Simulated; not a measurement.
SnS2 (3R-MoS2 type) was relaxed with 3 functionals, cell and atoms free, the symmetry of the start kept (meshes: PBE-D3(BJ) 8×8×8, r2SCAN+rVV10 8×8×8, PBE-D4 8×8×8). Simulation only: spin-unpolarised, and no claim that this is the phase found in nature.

The PBE-D4 result:
```cif
data_structure
_symmetry_space_group_name_H-M 'R3m:H'
_symmetry_Int_Tables_number 160
_cell_length_a 3.5941
_cell_length_b 3.5941
_cell_length_c 17.5046
_cell_angle_alpha 90.000
_cell_angle_beta 90.000
_cell_angle_gamma 120.000
_cell_volume 195.82
loop_
_atom_site_label
_atom_site_type_symbol
_atom_site_symmetry_multiplicity
_atom_site_Wyckoff_symbol
_atom_site_fract_x
_atom_site_fract_y
_atom_site_fract_z
_atom_site_occupancy
Sn1 Sn 3 a 0.00000 0.00000 0.00009 1
S1 S 3 a 0.33333 0.66667 0.24115 1
S2 S 3 a 0.66667 0.33333 0.09209 1
```

It is trigonal, R3m (No. 160); a = 3.594 Å, c = 17.505 Å in the conventional setting, 21.76 Å³ an atom. Sn has 6 S at 2.63 Å; S has 3 Sn at 2.63 Å.

(1) What lattice does r2SCAN+rVV10 give?

(2) What lattice does PBE-D3(BJ) give?

## Answers

(1) a = 3.579 Å, c = 18.243 Å; the volume differs by +3.4 % from PBE-D4's. Around Sn lie 6 S at 2.61 Å; around S lie 3 Sn at 2.61 Å.

(2) a = 3.594 Å, c = 17.505 Å; the volume differs by 0.0 % from PBE-D4's. Sn has 6 S at 2.63 Å; S has 3 Sn at 2.63 Å.

Wall-clock times with 3 atoms in the input: PBE band structure, 5.1 s; PBE-D4 relaxation, 5.7 s; PBE-D3(BJ) relaxation, 24 s; r2SCAN+rVV10 relaxation, 78 s. They ran on 2 threads of Arm Neoverse V2. The times give a sense of scale, and aren't a controlled comparison. The hosts were shared with other jobs. The program was a development build.
